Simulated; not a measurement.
Computed with DFT PBE, scalar-relativistic, plane waves, PAW. Cutoff 420 eV, Γ-centred 4×4×4 mesh (16-atom cell), Gaussian smearing of 0.02 eV, no spin polarisation.

Energies over the elements count from the elements' standard structures at the same level, with no fitted energy shifts.

Question: Propose a candidate for an orthorhombic semiconductor made of Cd, Mg and Se, with a gap near 2.0 eV, a formation energy near −1.10 eV/atom and a density near 3.77 g/cm³, in a cell of 16 atoms.

Answer: Mg₃CdSe₄, space group Pmn2_1 (No. 31). Mg on a site of symmetry 1 has 4 Se at 2.59–2.60 Å; Mg on a site of symmetry m has 4 Se at 2.59–2.60 Å; Cd has 4 Se at 2.68–2.69 Å; Se on a site of symmetry m is surrounded by 3 Mg at 2.59–2.60 Å and 1 Cd at 2.69 Å; 2 more sites not described.

```yaml
crystal:
  lattice:
    - [8.56787, 0.00000, 0.00000]
    - [0.00000, 7.41882, 0.00000]
    - [0.00000, 0.00000, 6.94738]
  atoms:
    - { symbol: Mg, position: [0.25015, 0.33376, 0.99839] }
    - { symbol: Mg, position: [0.74985, 0.33376, 0.99839] }
    - { symbol: Mg, position: [0.00000, 0.16801, 0.49873] }
    - { symbol: Mg, position: [0.50000, 0.83199, 0.99873] }
    - { symbol: Mg, position: [0.75015, 0.66624, 0.49839] }
    - { symbol: Mg, position: [0.24985, 0.66624, 0.49839] }
    - { symbol: Cd, position: [0.50000, 0.16625, 0.49980] }
    - { symbol: Cd, position: [0.00000, 0.83375, 0.99980] }
    - { symbol: Se, position: [0.50000, 0.16547, 0.88653] }
    - { symbol: Se, position: [0.00000, 0.17527, 0.87291] }
    - { symbol: Se, position: [0.24432, 0.33696, 0.37263] }
    - { symbol: Se, position: [0.75568, 0.33696, 0.37263] }
    - { symbol: Se, position: [0.25568, 0.66304, 0.87263] }
    - { symbol: Se, position: [0.74432, 0.66304, 0.87263] }
    - { symbol: Se, position: [0.00000, 0.83453, 0.38653] }
    - { symbol: Se, position: [0.50000, 0.82473, 0.37291] }
```

The volume per atom is 27.60 Å³, the density is 3.77 g/cm³ and the energy over the elements is −1.102 eV/atom. The gap on the 4×4×4 mesh of the 16-atom cell is 2.03 eV.

The structure comes from a proposed guess, relaxed at this level; another structure or a mixture of phases may lie lower. Other answers may fit too; this one was computed.

Kohn–Sham gaps at this level usually fall short of measured ones. The reference form of Se is held partly by dispersion forces, which this level lacks. A later test with randomly moved atoms came back to the same energy, though modes that don't fit the test's cell weren't probed.

Timing: of two of the runs behind this (PBE cell relaxation; inputs of 16 atoms), the shorter took 64 s of wall time and the longer 5.6 min, on one thread of Intel Xeon Platinum 8559C (Emerald Rapids). Launch command: `dft run input.yaml --threads 1 --pin off --max-ram 2560MiB --backend cpu --events-out ev --progress --plain --runs-dir out`. The hosts were shared with other jobs. The program was a development build.
